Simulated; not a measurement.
**Polymorphs of GaSb₅**

These are results of DFT PBE, scalar-relativistic, plane waves, PAW, not measurements. All cells share a 420 eV cutoff and Γ-centred k meshes spaced at most about 0.3 Å⁻¹ (about 0.25 or finer for metals, 2π included). No spin polarisation.

The zero of energy is the elements' standard structures at the same level; no fitted shifts are applied.

These are static total energies at zero pressure. Only the structures computed here compete, so a lower one can exist. For metals, differences of a few meV/atom aren't resolved. Spin–orbit coupling, which can matter for Sb, is left out.

Invented guesses were relaxed alike, and ends that match in structure were merged. ΔE counts from the first row. Coordination counts Sb atoms around Ga (those within 1.25 times the shortest such distance or 1.15 times the sum of covalent radii, 1.27 where that leaves under three; a plus sign parts nearer from farther groups; the shortest distance is added where it exceeds 1.18 times the sum of covalent radii). The ends were matched against large subsets of the Crystallography Open Database and the Materials Project, so a missing match doesn't prove that a structure is unreported.

```
#         reached from     type and space group  atoms  Å³/atom        coordination  ΔE (meV/atom)  gap on mesh (eV)  in databases
1   Mg5Cd type (P-6m2)          P-6m2 (No. 187)      6     26.3     Ga 6 from 3.1 Å              0              0.00      no match
2  PrNi5 type (P6/mmm)  CaCu5, P6/mmm (No. 191)      6     30.8  Ga 6+12 from 3.6 Å            111              0.00      no match
3   LuCu5 type (F-43m)          F-43m (No. 216)      6     29.0    Ga 16 from 3.7 Å            117              0.00      no match
```

The lowest: Space group P-6m2 (No. 187), hexagonal, a = 3.375 Å, c = 15.993 Å. Ga has 6 Sb at 3.13 Å and 6 Ga at 3.38 Å; Sb on a site of symmetry 3m has 3 Ga at 3.13 Å and 9 Sb at 3.38–3.42 Å; Sb on a second site of symmetry 3m is surrounded by 12 Sb at 3.36–3.42 Å; Sb on a site of symmetry -6m2 has 12 Sb at 3.36–3.38 Å. Its energy over the elements is +0.24 eV/atom. The separate elements lie lower, so it is unstable against them. An observed structure of this formula, if there is one, may be missing.

```cif
data_structure
_symmetry_space_group_name_H-M 'P-6m2'
_symmetry_Int_Tables_number 187
_cell_length_a 3.3752
_cell_length_b 3.3752
_cell_length_c 15.9934
_cell_angle_alpha 90.000
_cell_angle_beta 90.000
_cell_angle_gamma 120.000
_cell_volume 157.79
loop_
_atom_site_label
_atom_site_type_symbol
_atom_site_symmetry_multiplicity
_atom_site_Wyckoff_symbol
_atom_site_fract_x
_atom_site_fract_y
_atom_site_fract_z
_atom_site_occupancy
Ga1 Ga 1 a 0.00000 0.00000 0.00000 1
Sb1 Sb 2 i 0.66667 0.33333 0.84722 1
Sb2 Sb 2 g 0.00000 0.00000 0.67150 1
Sb3 Sb 1 f 0.66667 0.33333 0.50000 1
```

The second: Space group P6/mmm (No. 191), hexagonal, a = 6.177 Å, c = 5.593 Å. Ga is surrounded by 6 Sb at 3.57 Å and 12 Sb at 4.17 Å; Sb on a site of symmetry mmm is surrounded by 4 Sb at 3.09 Å and 4 Sb at 3.32 Å; Sb on a site of symmetry -6m2 has 6 Sb at 3.32 Å, 3 Sb at 3.57 Å and 3 Ga at 3.57 Å. Counting Sb atoms around Ga, the first has Ga 6 from 3.1 Å and the second has Ga 6+12 from 3.6 Å. Cells relaxed within their symmetry can be saddle points. Some structure types and database cells were kept out of the candidates from the start, so a known form may be missing.
